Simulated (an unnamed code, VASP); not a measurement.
One calculation of Ti2C, two programs

Contents of INCAR:

```
SYSTEM = Ti2C
PREC     = Accurate       ! precision mode
ENCUT    = 520            ! plane-wave cutoff, eV
EDIFF    = 1E-6           ! SCF threshold, eV
ISMEAR   = 0              ! smearing method
SIGMA    = 0.1            ! smearing width, eV
LREAL    = .False.        ! projectors in reciprocal space
LASPH    = .True.         ! aspherical terms in the spheres
NELM     = 60             ! most SCF steps
ALGO     = Normal         ! electronic algorithm
ISIF     = 2              ! what is computed and relaxed
LWAVE    = .False.        ! write WAVECAR
LCHARG   = .False.        ! write CHGCAR
GGA      = PE             ! functional
NBANDS   = 37             ! bands
```

File KPOINTS:

```
regular mesh
0
Gamma
  4 4 4
  0 0 0
```

POSCAR

```
Ti2C
1.0
    4.5058091600      0.0000000000      0.0000000000
    0.0000000000      4.5058091600      0.0000000000
    0.0000000000      0.0000000000      4.5058091600
Ti C
4 2
Direct
    0.2500000000      0.2500000000      0.7500000000
    0.7500000000      0.2500000000      0.2500000000
    0.2500000000      0.7500000000      0.2500000000
    0.7500000000      0.7500000000      0.7500000000
    0.5000000000      0.5000000000      0.5000000000
    0.0000000000      0.0000000000      0.0000000000
```

Input for the unnamed code:

```yaml
crystal:
  lattice:
    - [4.50580916, 0.0, 0.0]
    - [0.0, 4.50580916, 0.0]
    - [0.0, 0.0, 4.50580916]
  atoms:
    - { symbol: Ti, position: [0.25, 0.25, 0.75] }
    - { symbol: Ti, position: [0.75, 0.25, 0.25] }
    - { symbol: Ti, position: [0.25, 0.75, 0.25] }
    - { symbol: Ti, position: [0.75, 0.75, 0.75] }
    - { symbol: C, position: [0.5, 0.5, 0.5] }
    - { symbol: C, position: [0.0, 0.0, 0.0] }
basis:
  ecutwfc: 420
kpoints:
  mp_grid: { grid: [4, 4, 4] }
hamiltonian:
  xc: pbe
scf:
  occupations: { method: gaussian, width: 0.1 }
  lower_state_search: "off"
output:
  forces: true
  stress: true
  eigenvalues: true
```

Change from the starting cell: species swapped into the Cu2O type (Pn-3m, No. 224).

Alike in both runs: task single point; functional PBE; k mesh 4 × 4 × 4; occupations gaussian, width 0.1 eV; no spin polarisation.

|  | VASP | unnamed code |
| --- | --- | --- |
| version | VASP 6.6.1 | unnamed code |
| potentials or method | VASP PAW PBE potentials, release 64 (Ti_sv, C) | scalar-relativistic, plane waves, PAW |
| plane-wave cutoff (eV) | 520 | 420 |
| valence electrons in the cell | 56 | 56 |

```tsv
	VASP	unnamed code	unnamed code less VASP
gap on the k mesh at the Fermi level (eV)	none	none	-
pressure (GPa)	5.2	5.2	-0.04
```

A gap of «none» marks a metal or a gap that the smearing closes.

How long it took:

|  | unnamed code | VASP |
| --- | --- | --- |
| wall time | 6.5 s | not given |
| run on | 1 thread | 1 core |
| processor | Intel Xeon Platinum 8259CL (Skylake/Cascade Lake) | AMD EPYC 9R45 (Zen 5) |
| launch command | `dft run input.yaml --threads 1 --pin off --max-ram 2048MiB --backend cpu --events-out ev --progress --plain --runs-dir out` | `mpirun -np 1 vasp_std > vasp.out` |

Each time is that of a single run on a host shared with other jobs, which can slow it. A time includes anything else that the run computed. The unnamed code was a development build. These times show the scale of the cost.
